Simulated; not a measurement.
Level of theory: DFT PBE, scalar-relativistic, plane waves, PAW. All cells share a 420 eV cutoff and Γ-centred k meshes spaced at most about 0.3 Å⁻¹ (about 0.25 or finer for metals, 2π included). No spin polarisation.

Temperature and zero-point effects are left out.

Compare these two cells of CsGa, each relaxed at this level.

A.

```yaml
crystal:
  lattice:
    - [0.00000, 4.20104, 4.20104]
    - [4.20104, 0.00000, 4.20104]
    - [4.20104, 4.20104, 0.00000]
  atoms:
    - { symbol: Cs, position: [0.00000, 0.00000, 0.00000] }
    - { symbol: Cs, position: [0.25000, 0.25000, 0.25000] }
    - { symbol: Ga, position: [0.50000, 0.50000, 0.50000] }
    - { symbol: Ga, position: [0.75000, 0.75000, 0.75000] }
```

B.

```yaml
crystal:
  lattice:
    - [4.43646, 0.00000, 0.00000]
    - [0.00000, 4.43646, 0.00000]
    - [0.00000, 0.00000, 4.43646]
  atoms:
    - { symbol: Cs, position: [0.00000, 0.00000, 0.00000] }
    - { symbol: Ga, position: [0.50000, 0.50000, 0.50000] }
```

Question: Which would you expect to be lower, and how large is the difference?

Answer: A is lower, by 121 meV/atom. A has the NaTl (B32) type, space group Fd-3m (No. 227), 37.1 Å³/atom and no gap on its mesh; B has the caesium chloride type, space group Pm-3m (No. 221), 43.7 Å³/atom and no gap. The denser one is the lower, and pressure would at first widen the difference. Even the lower one lies +0.22 eV/atom against the reference forms of the elements (uncorrected), so neither is stable at this level. In A, Cs has 4 Ga at 3.64 Å, 4 Cs at 3.64 Å and 6 Ga at 4.20 Å; around Ga lie 4 Cs at 3.64 Å, 4 Ga at 3.64 Å and 6 Cs at 4.20 Å. In B, Cs has 8 Ga at 3.84 Å and 6 Cs at 4.44 Å; around Ga lie 8 Cs at 3.84 Å and 6 Ga at 4.44 Å. Both come from invented guesses. The lowest form computed isn't among them: it has space group P4/nmm (No. 129), 44.4 Å³/atom and lies 91 meV/atom below the best shown.

Cells relaxed within their symmetry can be saddle points. Some candidate types were left out of the draw beforehand, so a known form may be missing.
